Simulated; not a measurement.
# Kick test of a cell of Al5Fe2Co3

It was reached by relaxing an invented guess, and it needn't be the stable form of this composition.

Theory: DFT PBE, scalar-relativistic, plane waves, PAW. Plane waves to 420 eV, a k mesh through Γ of 14×14×4 on the computed 10-atom cell and Gaussian smearing (0.10 eV); collinear spin from starting moments 0.0 0.0 0.0 0.0 0.0 0.7 0.7 0.0 0.0 0.0 μB.

The cell below (10 atoms, space group P4/mmm (No. 123)) is relaxed within its symmetry.

```
CELL_PARAMETERS angstrom
2.85861 0.00000 0.00000
0.00000 2.85861 0.00000
0.00000 0.00000 14.31023
ATOMIC_POSITIONS crystal
Al 0.00000 0.00000 0.60003
Al 0.00000 0.00000 0.80040
Al 0.00000 0.00000 0.00000
Al 0.00000 0.00000 0.19960
Al 0.00000 0.00000 0.39997
Fe 0.50000 0.50000 0.89984
Fe 0.50000 0.50000 0.10016
Co 0.50000 0.50000 0.69844
Co 0.50000 0.50000 0.30156
Co 0.50000 0.50000 0.50000
```

For the test it was strained at random (σ = 1.5 % a component), the atoms were moved at random (σ = 0.15 Å), and all was relaxed again on a coarse 8×8×2 mesh (in the run’s order of axes) with 0.20 eV smearing, with no symmetry imposed.

The magnetic state reached may not be the lowest.

Q: What happens?

A: It returns, within 1 meV/atom of the unmoved cell on that mesh and with the same symmetry when read at 0.1 Å. So it is stable against the distortions that fit this cell and that this random move excites. Modes that don't fit the cell aren't tested.

Wall times with 10 atoms in the input, where recorded: PBE single point, 15 s; PBE cell relaxation (2 runs), 2.3 to 5.1 min each. They ran on 4 threads of Arm Neoverse V2. Launch command: `dft run input.yaml --threads 4 --pin off --max-ram 8192MiB --backend cpu --events-out ev --progress --plain --runs-dir out`. Each time covers all that its run computed. The hosts were shared, so the times are rough. The program was a development build.
